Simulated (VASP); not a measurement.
A run of VASP 6.6.1 is set up as follows.

The input INCAR:

```
PREC = Accurate
ENCUT = 420
EDIFF = 1E-7
ISMEAR = 0
SIGMA = 0.01
LREAL = F
LASPH = T
NELM = 100
ALGO = Normal
ISIF = 2
LWAVE = F
LCHARG = F
ISPIN = 2
MAGMOM = 0 0 0 0 0 0 0 0 0 0 0 0 0 0 0 0 0 0 0 0 0 0 0 0 0 0 0 0 0 0 0 0 0 0 0 0 0 0 0 0 0 0 0 0 0 0 0 0 0 0 0 0 0 0 0 0 0 0 0 0 0 0 0 0.75 0.75 0 0 0.75 0 0 0 0 0 0 0 0 0 0 0 0 0 0 0 0.75 0 0 0 0 0 0 0 0 0 0 0 0 0 0 0 0 0 0 0 0 0 0 0 0 0 0 0 0 0 0 0 0 0 0 0 0 0 0 0 0 0 0 0
LORBIT = 11
NUPDOWN = 3
GGA = PE
LHYPERFINE = T
NELECT = 509
ISYM = 0
NCORE = 4
LDMATRIX = T
NGYROMAG = -8.4655 10.7084
LEFG = T
```

Contents of KPOINTS:

```
Automatic mesh
0
Gamma
  1 1 1
```

The input POSCAR:

```
Si63C64                                 
1.0
   12.3760000000      0.0000000000      0.0000000000
   -6.1880000000     10.7179303972      0.0000000000
    0.0000000000      0.0000000000     10.1300000000
  Si              C             
    63    64
Direct
     0.0003170809900019    0.0006341635846993    0.0008854074427989
     0.0000028966210022    0.0000057978394150    0.4983678531021289
     0.1664984924973677    0.0835015083063021    0.7494913475900716
     0.0003170777894365    0.2496829262986278    0.0008853991952531
     0.0836051415614345    0.4154359524774202    0.2498973348068307
     0.0000028927641322    0.2499971067697740    0.4983678944516999
[... 119 lines left out ...]
     0.7497114639499228    0.7497208752833899    0.6868318881972834
     0.9163587859147500    0.8327175848897858    0.9371053617110614
```

Potentials or basis: VASP PAW PBE potentials, release 64 (Si, C).

Run with:

```console
$ cat potpaw_PBE.64/Si/POTCAR potpaw_PBE.64/C/POTCAR > POTCAR
$ mpirun -np 8 vasp_std > vasp.out
```

Task: Predict the largest force.

Result: 0.006 eV/Å.

Caveat: the cell carries a net charge on a neutralising background, which shifts energy and pressure; the total moment is fixed, so each spin has its own Fermi level.

Cost: the VASP run behind this (127 atoms in its input) needed 9.5 min (wall time) on 8 MPI ranks of Intel Xeon 6975P-C (Granite Rapids). The host was shared, so the time is rough.
